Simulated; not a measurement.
An input:

```yaml
crystal:
  lattice:
    - [3.7951500165, 0.0, 0.0]
    - [-1.8975750082, 3.2866963254, 0.0]
    - [0.0, 0.0, 6.0510370955]
  atoms:
    - { symbol: Er, position: [0.3333333333, 0.6666666667, 0.25], spin: 2.308 }
    - { symbol: Er, position: [0.6666666667, 0.3333333333, 0.75], spin: 2.308 }
hamiltonian:
  xc: rpbe
  pseudopotentials:
    kind: paw
    paw:
      Er: "pseudopotentials/Er.paw"
basis:
  ecutwfc: 420
  fft_grid_basis: typed
kpoints:
  mp_grid: { grid: [13, 13, 7], shift: [0, 0, 0] }
magnetization:
  spin_polarized: true
scf:
  occupations: { method: fermi_dirac, width: 0.05 }
output:
  stress: true
```

Terminal output

```
Warning: where this run starts from atoms, the 4f shell of Er (site 0, from 0) starts with a moment of 2.52 μB, by Hund's first rule and in the place of the 2.31 μB that the deck gives it, the electrons of either spin spread evenly over its orbitals. The first iterations hold it so, then one of them chooses the order of the orbitals in the run's own bands; that SCF has its whole band count from the start. From atoms the spins of two such shells start parallel, and a state with them opposed can lie lower; the other sense is tried behind the close alone, where the run goes by scf.lower_state_search: standard or full and nothing bars that. To start from spheres of the given moment, with no order chosen, type scf.initial_density.shell_occupations: []
Warning: where this run starts from atoms, the 4f shell of Er (site 1, from 0) starts with a moment of 2.52 μB, by Hund's first rule and in the place of the 2.31 μB that the deck gives it, the electrons of either spin spread evenly over its orbitals. The first iterations hold it so, then one of them chooses the order of the orbitals in the run's own bands; that SCF has its whole band count from the start. From atoms the spins of two such shells start parallel, and a state with them opposed can lie lower; the other sense is tried behind the close alone, where the run goes by scf.lower_state_search: standard or full and nothing bars that. To start from spheres of the given moment, with no order chosen, type scf.initial_density.shell_occupations: []
Engine: dft, x86_64-unknown-linux-gnu
Pseudopotentials: kind: paw
Pseudopotential: Er, paw, valence charge 22, recommended cutoff 420 eV (normal) 
Functional definition: RPBE
  parameter kappa = 0.804
  parameter beta = 0.06672455060314922
  exchange = rpbe_x(kappa = kappa, mu = beta*pi^2/3)
  correlation = pbe_c(beta = beta)
Crystal: 2 atoms, lattice volume = 75.478 Å³
Basis set: ecut = 420 eV, 1461 PW (Γ)
Bands: 30, of which v1, the nominal top of the filled ones, is band 22 counted from 1 (21 counted from 0)
Symmetry: 24 space group operations
Space group: P63/mmc (ITA 194), of the structure as read, at distance tolerance 4.2e-5 Å
Magnetic group: BNS 194.263 (UNI 1493), of the structure as read, at distance tolerance 4.2e-5 Å
k-points: 84 of 1183
Non-local potential: Er, projectors of the file, l = 0: 3, l = 1: 2, l = 2: 2, l = 3: 3
PAW form: soft (Blöchl's): semilocal exchange-correlation on the pseudo side does not see the compensation charge
PAW frozen core: Er, regenerated for the run's functional, and the local potential with it (the file was generated under x = pbe(κ = 0.804, μ = 0.2195149727645171), c = pbe(β = 0.06672455060314922))
PAW one-centre angular grid: Er, 590 points (default); XC on 64 Gauss nodes
Initial density: superposition of atomic densities (chi_scale 0.1, normalization cell)
Initial wavefunctions: pseudopotential atomic-orbital guess
Functional: x = rpbe, c = pbe(β = 0.06672455060314922)
SCF iter   1: F=—  HF=-24196.916490 eV  |F-HF|=—  |Δ(HF+E_count)|=         —  Δρ=6.96e-3 (↑6.96e-3 ↓6.14e-3)  dr2=1.29e-1  dr2_m=3.65e-3  M=4.851 μB ∫|m|=4.955 μB  β_m=0.30  ethr=3.10e-3  ⟨swp⟩=5.4  Hψ=19089  notcnv=0  defer=23
spin=Collinear: Kerker preconditioning applied to the charge; magnetization (m = ρ↑ − ρ↓) channel mixes plain (no charge-response kernel on spin).
SCF iter   2: F=—  HF=-24197.031576 eV  |F-HF|=—  |Δ(HF+E_count)|=   1.15e-1  Δρ=5.06e-3 (↑5.06e-3 ↓3.78e-3)  dr2=6.35e-2  dr2_m=2.84e-3  M=4.790 μB ∫|m|=4.947 μB  β_m=0.59  ethr=2.92e-4  ⟨swp⟩=2.6  Hψ=10939  notcnv=0  defer=47
SCF iter   3: F=—  HF=-24196.923385 eV  |F-HF|=—  |Δ(HF+E_count)|=   1.08e-1  Δρ=3.24e-3 (↑3.24e-3 ↓2.02e-3)  dr2=1.91e-2  dr2_m=2.04e-3  M=4.618 μB ∫|m|=4.972 μB  β_m=0.51  ethr=1.44e-4  ⟨swp⟩=2.9  Hψ=9966  notcnv=0  defer=47
SCF iter   4: F=—  HF=-24197.076414 eV  |F-HF|=—  |Δ(HF+E_count)|=   1.53e-1  Δρ=4.08e-3 (↑1.76e-3 ↓4.08e-3)  dr2=1.11e-2  dr2_m=3.32e-3  M=4.532 μB ∫|m|=4.966 μB  β_m=0.33  ethr=4.33e-5  ⟨swp⟩=2.1  Hψ=10130  notcnv=0  defer=43
...
SCF iter  50: F=—  HF=-24197.711915 eV  |F-HF|=—  |Δ(HF+E_count)|=   4.06e-5  Δρ=3.02e-5 (↑2.32e-5 ↓3.02e-5)  dr2=1.55e-7  dr2_m=4.37e-7  M=5.664 μB ∫|m|=5.665 μB  β_m=0.96  ethr=1.11e-9  ⟨swp⟩=4.2  Hψ=15535  notcnv=0  defer=38
SCF iter  51: F=—  HF=-24197.711914 eV  |F-HF|=—  |Δ(HF+E_count)|=   3.77e-7  Δρ=2.74e-5 (↑2.47e-5 ↓2.74e-5)  dr2=5.13e-8  dr2_m=4.47e-7  M=5.663 μB ∫|m|=5.665 μB  β_m=0.98  ethr=3.52e-10  ⟨swp⟩=2.5  Hψ=9819  notcnv=0  defer=38
SCF iter  52: F=—  HF=-24197.711920 eV  |F-HF|=—  |Δ(HF+E_count)|=   5.52e-6  Δρ=6.10e-6 (↑4.46e-6 ↓6.10e-6)  dr2=2.91e-8  dr2_m=1.50e-8  M=5.669 μB ∫|m|=5.671 μB  β_m=0.99  ethr=1.17e-10  ⟨swp⟩=4.1  Hψ=14274  notcnv=0  defer=38
SCF iter  53: F=-24197.711920 eV  HF=-24197.711920 eV  |F-HF|=7.00e-8  |Δ(HF+E_count)|=   5.80e-8  Δρ=5.78e-6 (↑5.33e-6 ↓5.78e-6)  dr2=3.29e-9  dr2_m=1.98e-8  M=5.669 μB ∫|m|=5.671 μB  ethr=6.62e-11  ⟨swp⟩=3.2  Hψ=23569  notcnv=0
SCF 1 converged in 53 iterations: F = -24197.711920 eV  dr2 = 3.29e-9
Symmetry: 4 space group operations
k-points: 322 of 1183
SCF iter   1: F=—  HF=-24196.916546 eV  |F-HF|=—  |Δ(HF+E_count)|=         —  Δρ=6.96e-3 (↑6.96e-3 ↓6.13e-3)  dr2=1.28e-1  dr2_m=3.65e-3  M=4.851 μB ∫|m|=4.955 μB  β_m=0.30  ethr=3.10e-3  ⟨swp⟩=5.4  Hψ=72977  notcnv=0  defer=101
spin=Collinear: Kerker preconditioning applied to the charge; magnetization (m = ρ↑ − ρ↓) channel mixes plain (no charge-response kernel on spin).
SCF iter   2: F=—  HF=-24197.031024 eV  |F-HF|=—  |Δ(HF+E_count)|=   1.14e-1  Δρ=5.06e-3 (↑5.06e-3 ↓3.79e-3)  dr2=6.36e-2  dr2_m=2.84e-3  M=4.790 μB ∫|m|=4.947 μB  β_m=0.59  ethr=2.92e-4  ⟨swp⟩=2.6  Hψ=42600  notcnv=0  defer=150
SCF iter   3: F=—  HF=-24196.923872 eV  |F-HF|=—  |Δ(HF+E_count)|=   1.07e-1  Δρ=3.22e-3 (↑3.22e-3 ↓2.00e-3)  dr2=1.86e-2  dr2_m=2.07e-3  M=4.617 μB ∫|m|=4.972 μB  β_m=0.52  ethr=1.45e-4  ⟨swp⟩=2.9  Hψ=38354  notcnv=0  defer=150
SCF iter   4: F=—  HF=-24197.077272 eV  |F-HF|=—  |Δ(HF+E_count)|=   1.53e-1  Δρ=4.11e-3 (↑1.76e-3 ↓4.11e-3)  dr2=1.12e-2  dr2_m=3.36e-3  M=4.531 μB ∫|m|=4.966 μB  β_m=0.33  ethr=4.23e-5  ⟨swp⟩=2.1  Hψ=38686  notcnv=0  defer=138
SCF iter   5: F=—  HF=-24196.987715 eV  |F-HF|=—  |Δ(HF+E_count)|=   8.96e-2  Δρ=2.49e-3 (↑1.36e-3 ↓2.49e-3)  dr2=4.15e-3  dr2_m=1.70e-3  M=4.430 μB ∫|m|=4.976 μB  β_m=0.64  ethr=2.55e-5  ⟨swp⟩=2.0  Hψ=38360  notcnv=0  defer=138
SCF iter   6: F=—  HF=-24196.914281 eV  |F-HF|=—  |Δ(HF+E_count)|=         —  Δρ=2.63e-2 (↑2.05e-3 ↓2.63e-2)  dr2=4.53e-1  dr2_m=1.19e-1  M=3.981 μB ∫|m|=4.646 μB  β_m=0.64  ethr=9.43e-6  ⟨swp⟩=2.5  Hψ=44213  notcnv=0  defer=162
Mixer restart at iter 6: flushing history
Step cancelled. What follows is not a result of the run: it is the report of the last solve that finished, which converged after 53 SCF iterations.
Magnetization: 5.6689 μB (24.8344 up, 19.1656 down)
Absolute magnetization: 5.6673 μB (∫|ρ↑−ρ↓|, with the PAW one-centre terms)
Spin contamination: 0.0227 ħ² per cell (⟨S²⟩ above its minimum at these occupations)
Per-site moments (μB) at R_I (Å): [(2.6580221028207953, 1.5409410551965532), (2.6580221028207953, 1.5409410551965532)]
Free energy (F): -24197.711920 eV
Harris-Foulkes:  -24197.711920 eV  (|F-HF|=7.00e-8)
Internal energy: -24197.559936 eV  (E = F + TS)
E sigma→0 (E₀):  -24197.635928 eV
Entropy (-TS):   -0.151984 eV (-75.992 meV/atom)
Fermi energy:    10.218997 eV
--- Per-component energies (eV) ---
  E_band       = -76.639536
  E_kinetic    = 744.828311
  E_local      = -9797.409524  (includes V_loc(G=0)·N_el)
  E_nonlocal   = 1358.137398
  E_hartree    = 4174.728157
  E_xc         = -386.656112
  E_vxc        = -449.741996  (∫ρ·V_xc dr)
  E_paw        = -14290.428707  (= ΣΔE_a)
  E_vpaw       = -281.911855  (= ΣTr[D̂ρ^β])
  E_aug_tail   = 0.000002  (compensation charges beyond the density's cutoff)
  E_ewald      = -6000.464614
  E_core_change = -0.294846  (= ΣΔE_core)
  E_smearing   = -0.151984  (= −TS)
  E_closure    = 0.000000  (closes the sum)
  Σ components = -24197.711920   (vs F -24197.711920, Δ=0.00e0)
--- Stress (GPa, compression-positive) ---
        0.007356      -0.000000       0.000000
        0.000000       0.007356       0.000000
        0.000000       0.000000      -0.035900
  P = ⅓ Tr σ = -0.0071 GPa (-0.071 kbar)
End of that report.
Error: SIGTERM received: cancelled by the caller after 6 completed SCF iterations
```

The run was cut off at its time limit.

The f occupation was not exhaustively searched.

Run time: the RPBE equation of state behind this (2 atoms in its input) was stopped at its time limit after 17 min of wall time on 4 threads (processor not recorded). The program was a development build.
